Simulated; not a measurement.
# AsSb: the cell at several levels of theory

An exercise on one series of results from a longer session: the logs are not shown, and one member is left open.

Code: an electronic-structure code. PAW datasets, plane waves, zero pressure. All values are calculated for a non-magnetic cell, which may be hypothetical.

## The cell

In-plane lattice: a = 3.721 Å, b = 3.721 Å, γ = 120.0°; thickness between the outer nuclei 1.41 Å. As has 3 Sb at 2.57 Å; Sb has 3 As at 2.57 Å.

Structure file:

```
CELL_PARAMETERS angstrom
3.72068 0.00000 0.00000
-1.86034 3.22221 0.00000
0.00000 0.00000 17.00000
ATOMIC_POSITIONS crystal
As 0.33333 0.66667 0.50000
Sb 0.66667 0.33333 0.58302
```
The sheet repeats along a and b alone.

The first run:

The input, input.yaml:

```yaml
crystal:
  lattice:
    - [3.7206833685, 0.0, 0.0]
    - [-1.8603416843, 3.2222063166, 0.0]
    - [0.0, 0.0, 17.0]
  atoms:
    - { symbol: As, position: [0.3333333333, 0.6666666667, 0.5] }
    - { symbol: Sb, position: [0.6666666667, 0.3333333333, 0.583017276] }
  periodic: [true, true, false]
kpoints:
  mp_grid: { grid: [12, 12, 1] }
hamiltonian:
  xc: pbe
scf:
  occupations: { method: fermi_dirac, width: 0.02 }
relax:
  f_tol: 0.005
  cell: {}
output:
  write_density: true
  write_potential: true
  elf: true
  volumetric_format: npy
```

Steps of the session up to this table: Relaxing with PBE; Relaxation with r2SCAN; PBEsol: cell and atoms; LDA: cell and atoms; Relaxation with HSE06.

One of the session's tables, all rows but one given; the rest of the session is left out.

It belongs to the step «The cells side by side». 

```
 level  a (Å)  area (Å²/atom)
   PBE  3.866           6.472
r2SCAN      ?               ?
PBEsol  3.796           6.239
   LDA  3.762           6.129
 HSE06  3.834           6.366
```

**Question.** Estimate the row for r2SCAN.

As computed: a (Å): 3.838; area (Å²/atom): 6.380. In the column «a (Å)» it lies between HSE06 (3.834) and PBE (3.866).

In words: The first relaxation changed the area by +8.0 % from the start. LDA gives the smallest cell and PBE the largest; they differ by 5.6 % in area, a mean of 2.8 % in length. The meshes differ: PBE 12×12×1, r2SCAN 12×12×1, PBEsol 12×12×1, LDA 12×12×1, HSE06 6×6×1.

Limits of these values: Warnings in the runs' records: band table not solved further, slab cell height set, xc potential rough in thin density.

Wall-clock times with 2 atoms in the input: PBE relaxation, 8 s; r2SCAN relaxation, 8.1 s; PBEsol relaxation, 27 s; LDA relaxation, 31 s; HSE06 relaxation, 70 s. They ran on one NVIDIA H100 GPU, with 2 threads of AMD EPYC 7R13 (Zen 3). The times give a sense of scale, and aren't a controlled comparison. The hosts were shared with other jobs. The program was a development build.
